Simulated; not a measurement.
Theory: DFT PBE, scalar-relativistic, plane waves, PAW. Settings: cutoff 420 eV, Γ-centred meshes spaced at most about 0.3 Å⁻¹, and about 0.25 Å⁻¹ or finer for metals (2π included), Gaussian smearing. No spin polarisation.

Temperature and zero-point effects are left out.

Question: Which of these relaxed structures of BeTe₃ is the lowest in energy?
A.

Space group Pm-3m (No. 221). a = 4.660 Å, b = 4.660 Å, c = 4.660 Å, α = 90.00°, β = 90.00°, γ = 90.00°
```json
{"atom": "Be", "site": "1a", "symmetry": "m-3m", "x": "0.0000", "y": "0.0000", "z": "0.0000"}
{"atom": "Te", "site": "3c", "symmetry": "4/mm.m", "x": "0.5000", "y": "0.0000", "z": "0.5000"}
```

B.

Space group P6/mmm (No. 191). a = 5.321 Å, b = 5.321 Å, c = 4.686 Å, α = 90.00°, β = 90.00°, γ = 120.00°
| atom | site | symmetry | x | y | z |
| --- | --- | --- | --- | --- | --- |
| Be | 1b | 6/mmm | 0.0000 | 0.0000 | 0.5000 |
| Te | 2d | -6m2 | 0.3333 | 0.6667 | 0.5000 |
| Te | 1a | 6/mmm | 0.0000 | 0.0000 | 0.0000 |

C.

Space group P-6m2 (No. 187). a = 3.684 Å, b = 3.684 Å, c = 8.658 Å, α = 90.00°, β = 90.00°, γ = 120.00°
```tsv
atom	site	symmetry	x	y	z
Be	1a	-6m2	0.0000	0.0000	0.0000
Te	1b	-6m2	0.0000	0.0000	0.5000
Te	2i	3m.	0.6667	0.3333	0.1721
```

D.

Space group Fm-3m (No. 225). a = 7.333 Å, b = 7.333 Å, c = 7.333 Å, α = 90.00°, β = 90.00°, γ = 90.00°
```csv
atom,site,symmetry,x,y,z
Be,4a,m-3m,0.0000,0.0000,0.0000
Te,8c,-43m,0.2500,0.7500,0.7500
Te,4b,m-3m,0.5000,0.0000,0.0000
```

Answer: C. The next of these, B, lies 0.31 eV/atom higher. Forms: C P-6m2; B P6/mmm; D BiF3 (D0_3) type, Fm-3m; A Cu3Au (L1_2) type, Pm-3m. Counting Te atoms around Be (those within 1.25 times the shortest such distance or 1.15 times the sum of covalent radii; a plus sign parts nearer from farther groups; the shortest distance is added where it exceeds 1.18 times the sum of covalent radii): C has Be 6; B has Be 2; D has Be 8+6 from 3.2 Å; A has Be 12 from 3.3 Å. C holds Te–Te pairs (shortest 2.98 Å) (bonds between like non-metal atoms; other contacts aren't counted). All come from invented guesses. Even the lowest of the cells shown lies +0.19 eV/atom against the elements.

No dispersion correction is applied, so the spacing and binding between layers, chains or molecules are poorly described (P-6m2, P6/mmm), and this can change margins and order among such cells. These runs have no spin–orbit coupling, which can matter for Te. Cells relaxed within their symmetry can be saddle points. Some structure types and database cells were kept out of the candidates from the start, so a known form may be missing.
